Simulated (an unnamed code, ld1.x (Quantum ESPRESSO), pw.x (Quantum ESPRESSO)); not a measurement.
**As: does the PAW potential hold in the solid?**

```json
{
  "Element": "arsenic",
  "Generator": "ld1.x (Quantum ESPRESSO) 7.5",
  "Type": "PAW",
  "Functional": "PBE",
  "Relativity": "scalar-relativistic",
  "Frozen core": "[Ar] 3d10",
  "Valence charge": "5",
  "Reference configuration": "4s2 4p1.5 (charge +1.5)",
  "Partial waves": "4s (bound): rcut 1.30, rcutus 1.75 bohr; 4s channel at -1.65 Ry: rcut 1.30, rcutus 1.75 bohr; 4p (bound): rcut 1.35, rcutus 1.70 bohr; 4p channel at -0.95 Ry: rcut 1.35, rcutus 1.70 bohr; 4d channel at -0.1 Ry: rc 1.80 bohr",
  "Local potential": "the d channel",
  "Core correction": "Bessel-smoothed model core inside 0.95 bohr",
  "Augmentation charge": "PSQ, inside the norm-conserving radii"
}
```

Crystal test: fcc As in pw.x 7.5, no spin, 13³ k-points, Fermi–Dirac smearing 0.01 Ry, cutoffs 40/320 Ry. The reference is all-electron LAPW (unnamed code) with the same functional, mesh and smearing; V0 and B0 come from Birch–Murnaghan fits to the pressures at five volumes. Errors are pseudo minus all-electron; Δ is the rms difference of the E(V) curves that follow from these fits, minima aligned, over ±6 % about the mean V0. Mesh and smearing are coarse, so the numbers serve the comparison and aren't converged zero-temperature values; the lattice is a test structure that the element need not adopt.

```csv
V (Å³/atom),P all-electron (GPa),P pseudo (GPa)
18.435,4.26,3.61
18.920,1.91,1.30
19.405,-0.16,-0.72
19.890,-1.97,-2.49
20.375,-3.54,-4.03
```

All-electron: a0 = 4.263 Å (V0 = 19.37 Å³/atom), B0 = 77.8 GPa.

Pseudopotential: mean pressure error (GPa): -0.57; a0 (Å): 4.252; a0 error (%): -0.24; B0 error (%): +0.9; Δ (meV/atom): 2.4.

Task: At the middle volume, how do free energy and pressure move when the wave cutoff is lowered (ecutrho held at 320 Ry)?

Result:

| cutoff (Ry) | shift of F (meV/atom) | shift of P (GPa) |
| --- | --- | --- |
| 18 | +38.5 | +0.80 |
| 24 | +29.6 | +0.45 |
| 32 | +10.1 | +0.12 |

Input at the middle volume:

```
&control
  calculation='scf', prefix='x', pseudo_dir='./', outdir='./tmp', tstress=.true., disk_io='none'
/
&system
  ibrav=0, nat=1, ntyp=1, ecutwfc=40, ecutrho=320, nbnd=9,
  occupations='smearing', smearing='fd', degauss=0.01
/
&electrons
  conv_thr=1e-09, mixing_beta=0.4, electron_maxstep=70
/
ATOMIC_SPECIES
As 1.0 As.UPF
CELL_PARAMETERS angstrom
  0.00000000 2.13285444 2.13285444
  2.13285444 0.00000000 2.13285444
  2.13285444 2.13285444 0.00000000
ATOMIC_POSITIONS crystal
As 0.0000 0.0000 0.0000
K_POINTS automatic
13 13 13 0 0 0
```

```bash
pw.x < As.scf.in > As.scf.out
```

Lines of the output:

```
Message from routine setup:
     using ibrav=0 with symmetry is DISCOURAGED, use correct ibrav instead
     lattice parameter (alat)  =       5.7000  a.u.
     unit-cell volume          =     130.9514 (a.u.)^3
     number of electrons       =         5.00
     number of Kohn-Sham states=            9
     kinetic-energy cutoff     =      40.0000  Ry
     charge density cutoff     =     320.0000  Ry
     scf convergence threshold =      1.0E-09
     Exchange-correlation= SLA  PW   PBX  PBC
     number of k points=    84  Fermi-Dirac smearing, width (Ry)=  0.0100
     iteration #  1     ecut=    40.00 Ry     beta= 0.40
     total energy              =    -176.01092830 Ry
     estimated scf accuracy    <       0.13716347 Ry
     iteration #  2     ecut=    40.00 Ry     beta= 0.40
     total energy              =    -175.99522277 Ry
     estimated scf accuracy    <       0.03653999 Ry
     iteration #  3     ecut=    40.00 Ry     beta= 0.40
     total energy              =    -175.99890713 Ry
     estimated scf accuracy    <       0.00006496 Ry
     iteration #  4     ecut=    40.00 Ry     beta= 0.40
     total energy              =    -175.99898442 Ry
     estimated scf accuracy    <       0.00001961 Ry
     iteration #  5     ecut=    40.00 Ry     beta= 0.40
     total energy              =    -175.99898507 Ry
     estimated scf accuracy    <       0.00000145 Ry
     iteration #  6     ecut=    40.00 Ry     beta= 0.40
     total energy              =    -175.99898539 Ry
     estimated scf accuracy    <       0.00000006 Ry
     iteration #  7     ecut=    40.00 Ry     beta= 0.40
     total energy              =    -175.99898541 Ry
     estimated scf accuracy    <          2.0E-09 Ry
     iteration #  8     ecut=    40.00 Ry     beta= 0.40
     the Fermi energy is     8.7432 ev
!    total energy              =    -175.99898541 Ry
     estimated scf accuracy    <          2.8E-10 Ry
     smearing contrib. (-TS)   =      -0.00292176 Ry
     convergence has been achieved in   8 iterations
          total   stress  (Ry/bohr**3)                   (kbar)     P=       -7.19
     Message from routine punch:
     Nothing written, as per user request (disk_io='none')
```

The run at the middle volume (84 k-points, 8 iterations) took about 6.4 s on one core of a shared host (Neoverse-V1, 64 threads, 495 GiB, load 20).
